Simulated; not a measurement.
# Electrostatic potentials at the N nuclei in Ta3N5

Cell: a measured structure from the Crystallography Open Database (COD) whose atoms were relaxed with PBE, the cell held.

Space group Cmcm (No. 63); a = 3.8862, b = 10.2118, c = 10.2624 Å.

| site | Wyckoff | site symmetry | x | y | z |
| --- | --- | --- | --- | --- | --- |
| Ta1 | 4c | m2m | 0.5000 | 0.6983 | 0.2500 |
| Ta3 | 8f | m.. | 0.5000 | 0.6337 | 0.5597 |
| N7 | 4c | m2m | 0.5000 | 0.2637 | 0.2500 |
| N9 | 8f | m.. | 0.5000 | 0.5470 | 0.1200 |
| N13 | 8f | m.. | 0.5000 | 0.8095 | 0.0734 |

One atom of each set is listed; the run and its k-mesh use a cell of 16 atoms with edges of 5.46, 5.46, 10.26 Å.

Computed with an electronic-structure code: DFT, PBE, plane waves and PAW, with spin–orbit coupling, 420 eV cutoff, Γ-centred 8×8×3 k-points, Fermi–Dirac smearing 0.02 eV.

The potential at a nucleus is that of all electrons and the other nuclei. A higher potential binds the core electrons more strongly, so differences between sites of one element are the initial-state part of core-level shifts.

Problem. Rank the N sites by the potential at the nucleus, lowest first, and give each against the lowest.
A. N9: 3 Ta at 1.95–2.05 Å
B. N7: 4 Ta at 2.05–2.22 Å
C. N13: 4 Ta at 2.03–2.26 Å

Solution. A (0.00 V), C (0.26 V), B (0.48 V).

At this cell the PBE pressure is 5 GPa, with principal stresses up to 5 GPa in size, so it isn't the equilibrium cell of PBE.

Time and hardware: the run behind this (16 atoms in its input) needed 2.9 min (wall time) on 4 threads of Arm Neoverse V2, with a peak memory of 3.3 GiB. Launch command: `dft run input.yaml --threads 4 --pin off --max-ram 8192MiB --backend cpu --events-out ev --progress --plain --runs-dir out`. The host was shared, and the program was a development build.
